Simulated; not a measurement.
The calculation used DFT PBE, scalar-relativistic, plane waves, PAW. Cutoff 420 eV, Γ-centred meshes of about 0.25 Å⁻¹ or finer for metals and 0.3 Å⁻¹ for insulators (2π included), Gaussian smearing. Collinear spin where magnetic atoms keep a moment.

Relaxed structures of K₂AlRu₄, with energies over the first row. Coordination counts all near atoms (those within 1.25 times the shortest distance at each site; a plus sign parts nearer from farther groups; a slash parts the counts of unlike sites).

```csv
#,form,sites,V (Å³/atom),coordination,ΔE (meV/atom),moments
1,P6/mmm,K 2d; Al 1a; Ru 4h,20.9,"K 3+2, Al 12, Ru 7",0,no moments
2,P-6m2,"K 2h; Al 1b; Ru 2g, 1e, 1c",28.1,"K 7+6, Al 6+6, Ru 7/3+6",127,ferromagnetic moments up to 0.8 μB
```

A further structure, relaxed alike (no moments):

```cif
data_structure
_symmetry_space_group_name_H-M 'P 1'
_symmetry_Int_Tables_number 1
_cell_length_a 4.5675
_cell_length_b 4.5675
_cell_length_c 7.5968
_cell_angle_alpha 90.000
_cell_angle_beta 90.000
_cell_angle_gamma 90.000
_cell_volume 158.49
loop_
_atom_site_label
_atom_site_type_symbol
_atom_site_fract_x
_atom_site_fract_y
_atom_site_fract_z
_atom_site_occupancy
K1 K 0.50000 0.00000 0.26365 1
K2 K 0.00000 0.50000 0.26365 1
Al1 Al 0.50000 0.50000 0.92605 1
Ru1 Ru 0.50000 0.00000 0.72601 1
Ru2 Ru 0.00000 0.50000 0.72601 1
Ru3 Ru 0.50000 0.50000 0.60449 1
Ru4 Ru 0.00000 0.00000 0.85671 1
```

**Question.** Place it among the others.

**Answer.** It is the lowest, 92 meV/atom below row 1, with space group P4mm (No. 99) and 22.6 Å³/atom. Counting all near atoms, this cell has K 11, Al 1+4, Ru 4/5/4+2 and row 1 has K 3+2, Al 12, Ru 7. K is surrounded by 4 K at 3.23 Å, 2 Al at 3.43 Å, 3 Ru at 3.45–3.51 Å, 2 Ru at 3.84 Å and 1 Ru at 4.08 Å; Al has 1 Ru at 2.44 Å, 4 Ru at 2.74 Å, 4 Ru at 3.27 Å and 4 K at 3.43 Å; Ru on a site of symmetry 2mm is surrounded by 4 Ru at 2.46–2.49 Å, 2 Al at 2.74 Å, 4 Ru at 3.23 Å, 1 K at 3.51 Å and 1 K at 4.08 Å; Ru on a site of symmetry 4mm has 1 Al at 2.44 Å, 4 Ru at 2.46 Å and 4 K at 3.45 Å; 1 more site not described.

Even the lowest cell shown lies +0.62 eV/atom against the elements' standard structures at this level. Another magnetic order may lie lower. Trial moments fell under 0.15 μB along the way in P4mm and P6/mmm; another start might hold them. The further cell has imaginary phonons (to 100i cm⁻¹), so it is a saddle point at this level. Other cells relaxed within their symmetry can be saddle points. Some types were kept out of the candidates beforehand, so the set may lack a known form.

Wall times, where recorded: PBE single point (2 runs, 7 atoms), 43 to 93 s each on one thread; PBE cell relaxation (3 runs, 7 atoms), 2.6 to 16 min each on one thread; PBE phonon run, 21 min on 3 threads. They ran on Arm Neoverse V1. Launch command of the longest: `dft run input.yaml --threads 3 --pin off --max-ram 7680MiB --backend cpu --events-out ev --progress --plain --runs-dir out`. The times give a sense of scale, and aren't a controlled comparison. The hosts were shared, so the times are rough. The program was a development build.
